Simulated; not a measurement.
**Is this BiIr₂ structure a true minimum?**

Computed with DFT PBE, scalar-relativistic, plane waves, PAW. Cutoff 420 eV; k points 14×14×14 on the computed 3-atom cell (Γ-centred); Gaussian smearing, width 0.10 eV; no spin polarisation.

The cell below (3 atoms, Fm-3m (No. 225)) is relaxed within its symmetry. It is a trial structure, and others of BiIr₂ can lie lower.

```
Bi Ir
1.0
     0.00000    3.11942    3.11942
     3.11942    0.00000    3.11942
     3.11942    3.11942    0.00000
Bi Ir
1 2
Direct
  0.00000 0.00000 0.00000
  0.25000 0.25000 0.25000
  0.75000 0.75000 0.75000
```

For the test a repeat of it with 6 atoms was strained at random by about 1.5 %, the atoms were moved at random (σ = 0.05 Å), and all was relaxed without symmetry on a coarse k mesh with 0.1 eV smearing.

The k mesh leaves about 4 meV/atom of noise in metals. Spin–orbit coupling is left out.

**Question.** What happens?

**Answer.** It returns to Fm-3m (No. 225), within 1 meV/atom of the start's energy. So it is a local minimum, stable against the distortions that fit this cell and this draw; softer or longer ones aren't excluded.

Cost: 3 runs of about 9 core-minutes in all, on Arm Neoverse V1 (shared hosts).